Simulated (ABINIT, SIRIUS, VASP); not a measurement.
# One calculation of CrN, 3 ways

```
Cr N
1.0
     2.60648    0.00000    0.00000
     0.00000    2.60648    0.00000
     0.00000    0.00000    2.60648
Cr N
1 1
Cartesian
  0.0000 0.0000 0.0000
  1.3032 1.3032 1.3032
```

The cell comes from a database or a generator and needn't be the stable form of this composition.

Alike in all runs: task single point; functional PBE; k mesh 10 × 10 × 10; occupations fermi-dirac, width 0.05 eV; collinear spin, ferromagnetic start; no spin-orbit coupling. Pressure is positive in compression and, in plane waves, holds the error of the finite cutoff.

```tsv
program and potentials	plane-wave cutoff (eV)	notes	band gap (eV)	pressure (GPa)	net moment per atom (μB)
ABINIT, JTH PAW PBE v2.0	707	9.5 valence electrons an atom on average	no gap	-26.76	0.54
VASP, PBE PAW files Cr_pv, N, 520 eV	520	8.5 valence electrons an atom on average	no gap	-26.98	0.54
SIRIUS, PseudoDojo 0.4.1 PBE standard (scalar relativistic)	1280	9.5 valence electrons an atom on average	no gap	-26.16	0.57
```

None finds a gap. The pressure spans -26.98 (VASP, PBE PAW files Cr_pv, N, 520 eV) to -26.16 GPa (SIRIUS, PseudoDojo 0.4.1 PBE standard (scalar relativistic)). The net moment per atom spans 0.54 (ABINIT, JTH PAW PBE v2.0) to 0.57 μB (SIRIUS, PseudoDojo 0.4.1 PBE standard (scalar relativistic)). The cell lies far from this level's equilibrium. The state is the one that the start led to, which needn't be the lowest.

Differences between rows come from potentials, basis sets and numerical settings, since the functional is the same but for its coding. Runs on potential files found faulty are left out.

Wall time with 2 atoms in the input: PBE single point in ABINIT, 68 s on one thread of Arm Neoverse V1. Each time covers all that its run computed. The hosts were shared, so the times are rough.
